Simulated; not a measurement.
These are results of an electronic-structure code, DFT PBE, scalar-relativistic, plane waves, PAW, and for the lanthanide a 4f-in-core norm-conserving potential, not measurements. All cells share a 690 eV cutoff and Γ-centred k meshes spaced at most about 0.3 Å⁻¹ (about 0.25 or finer for metals, 2π included). No spin polarisation in the final relaxations.

Temperature and zero-point effects are left out.

Two relaxed structures of HoZnO2:

A.

```
CELL_PARAMETERS angstrom
-2.49240 2.49240 3.80466
2.49240 -2.49240 3.80466
2.49240 2.49240 -3.80466
ATOMIC_POSITIONS crystal
Ho 0.00000 0.00000 0.00000
Zn 0.50000 0.50000 0.00000
O 0.26857 0.26857 0.00000
O 0.73143 0.73143 0.00000
```

B.

```
CELL_PARAMETERS angstrom
3.98717 0.00000 0.00000
0.00000 3.98717 0.00000
0.00000 0.00000 3.12828
ATOMIC_POSITIONS crystal
Ho 0.00000 0.00000 0.00000
Zn 0.50000 0.50000 0.50000
O 0.50000 0.00000 0.50000
O 0.00000 0.50000 0.50000
```

Task: Which would you expect to be lower, and how large is the difference?

Result: B is lower, by 0.75 eV/atom. A has space group I4/mmm (No. 139), 23.6 Å³/atom and no gap on its mesh; B has space group P4/mmm (No. 123), 12.4 Å³/atom and no gap. Counting O atoms around Ho and Zn (those within 1.25 times the shortest such distance or 1.15 times the sum of covalent radii, 1.27 where that leaves under three), A has Ho 2, Zn 2 and B has Ho 8, Zn 4. The denser one is the lower, and pressure would at first widen the difference. Both come from invented guesses. A third cell relaxed alike, in P-6m2, lies 122 meV/atom below the lower of the two.

In I4/mmm, P4/mmm an odd number of valence electrons (the lanthanide is held trivalent, its 4f shell in the core) allows no gap without spin; another valence of the lanthanide, a larger cell or a magnetic state could open one. A magnetic state wasn't ruled out in cells without spin, among them I4/mmm. Cells relaxed within their symmetry can be saddle points.

The lanthanide is trivalent by construction, without f bands, f moments or other valences.

Timing: 3 of the runs behind this (PBE cell relaxation; inputs of 4 atoms) needed 2.2 to 5.8 min of wall time each, on one thread of Arm Neoverse V1. Launch command: `dft run input.yaml --threads 1 --pin off --max-ram 2560MiB --backend cpu --events-out ev --progress --plain --runs-dir out`. The hosts were shared with other jobs. The program was a development build.
